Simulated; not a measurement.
# CaP2Rh2: a trial structure relaxed

Where does CaP2Rh2 go from the start given, structure listed in a database for this formula (I4/mmm, No. 139)?

Program: an electronic-structure code. Level of theory: DFT PBEsol, scalar-relativistic, plane waves, PAW. These are calculated values, not measurements.

It takes space group I4/mmm (No. 139, tetragonal). Conventional cell: a = 4.016 Å, b = 4.016 Å, c = 9.667 Å, α = 90.00°, β = 90.00°, γ = 90.00°. Ca (site symmetry 4/mmm) has 8 P at 3.05 Å and 8 Rh at 3.14 Å in its first shell of neighbours. Around P (site symmetry 4mm) lie 1 P at 2.23 Å and 4 Rh at 2.39 Å and 4 Ca at 3.05 Å. Around Rh (site symmetry -4m2) lie 4 P at 2.39 Å.

As a file:

```
Ca P Rh
1.0
    -2.00778    2.00778    4.83372
     2.00778   -2.00778    4.83372
     2.00778    2.00778   -4.83372
Ca P Rh
1 2 2
Cartesian
  0.0000 0.0000 0.0000
  0.0000 0.0000 5.9506
  0.0000 0.0000 3.7168
  0.0000 2.0078 2.4169
  2.0078 0.0000 2.4169
```

The structure above is the start of the run; the results belong to its end.

Formation energies count from the elements, computed with the same settings in runs not shown here.

```
                          quantity                                                                      value
               cell (conventional)  a = 3.982 Å, b = 3.982 Å, c = 9.641 Å, α = 90.00°, β = 90.00°, γ = 90.00°
                       space group                                                           I4/mmm (No. 139)
                            volume                                                              15.29 Å³/atom
                   gap on the mesh                                                               none (metal)
formation energy from the elements                                                             -1.045 eV/atom
```

In words: The space group stayed I4/mmm, and from the first guess the volume went from 15.59 to 15.29 Å³/atom. With -1.05 eV/atom it lies under the elements, which doesn't yet make it stable against other compounds of them.

Q: Write the input and the launch command of the relaxation that these results rest on.

A: The one used for the relaxation. It is one of several that fit.

Input file input.yaml:

```yaml
crystal:
  lattice:
    - [-2.007776695, 2.007776695, 4.8337190747]
    - [2.007776695, -2.007776695, 4.8337190747]
    - [2.007776695, 2.007776695, -4.8337190747]
  atoms:
    - { symbol: Ca, position: [0.0, 0.0, 0.0] }
    - { symbol: P, position: [0.61553446, 0.61553446, 0.0] }
    - { symbol: P, position: [0.38446554, 0.38446554, 0.0] }
    - { symbol: Rh, position: [0.75, 0.25, 0.5] }
    - { symbol: Rh, position: [0.25, 0.75, 0.5] }
basis:
  ecutwfc: 420
kpoints:
  mp_grid: { grid: [14, 14, 14] }
hamiltonian:
  xc: pbesol
scf:
  occupations: { method: gaussian, width: 0.1 }
output:
  forces: true
  stress: true
  eigenvalues: true
relax:
  adjacent_minimum: "off"
  f_tol: 0.01
  max_steps: 80
  cell: { stress_tol: 0.05 }
```

Command:

```bash
$ dft run input.yaml --threads 1 --pin off --max-ram 2560MiB --backend cpu --events-out ev --progress --plain --runs-dir out
```

Wall times with 5 atoms in the input: PBEsol single point, 4.9 s; PBEsol cell relaxation, 3.1 min. They ran on one thread of Arm Neoverse V2. The times give a sense of scale, and aren't a controlled comparison. The hosts were shared with other jobs. The program was a development build.
